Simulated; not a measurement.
Suppose TiB takes space group P6/mmm (No. 191), with Ti on 1b; B on 1a.

Level of theory: DFT PBE, scalar-relativistic, plane waves, PAW. Cutoff 420 eV, Γ-centred mesh, Gaussian smearing, no spin polarisation.

Energies over the elements count from the elements' standard structures at the same level, with no fitted energy shifts.

**Question.** Predict the relaxed structure.

**Answer.**

Space group P6/mmm (No. 191). a = 2.660 Å, b = 2.660 Å, c = 4.506 Å, α = 90.00°, β = 90.00°, γ = 120.00°
| atom | site | symmetry | x | y | z |
| --- | --- | --- | --- | --- | --- |
| Ti | 1b | 6/mmm | 0.0000 | 0.0000 | 0.5000 |
| B | 1a | 6/mmm | 0.0000 | 0.0000 | 0.0000 |

Around Ti lie 2 B at 2.25 Å and 6 Ti at 2.66 Å; around B lie 2 Ti at 2.25 Å and 6 B at 2.66 Å. Another local minimum with the same sites may exist.

**Question.** And its energy and gap?

**Answer.** The formation energy is +1.40 eV/atom and the gap on the 24×24×12 mesh of the 2-atom cell is 0 eV (a metal). The separate elements lie lower, so it is unstable against them.

The last run used Gaussian smearing of 0.10 eV. A structure relaxed within its symmetry needn't be a true minimum.

Wall times with 2 atoms in the input, where recorded: PBE single point (2 runs), 2.2 to 7.2 s each; PBE cell relaxation (2 runs), 28 to 79 s each. They ran on one thread of Intel Xeon at 2.5 GHz (Skylake/Cascade Lake). Each time covers all that its run computed. The hosts were shared with other jobs. The program was a development build.
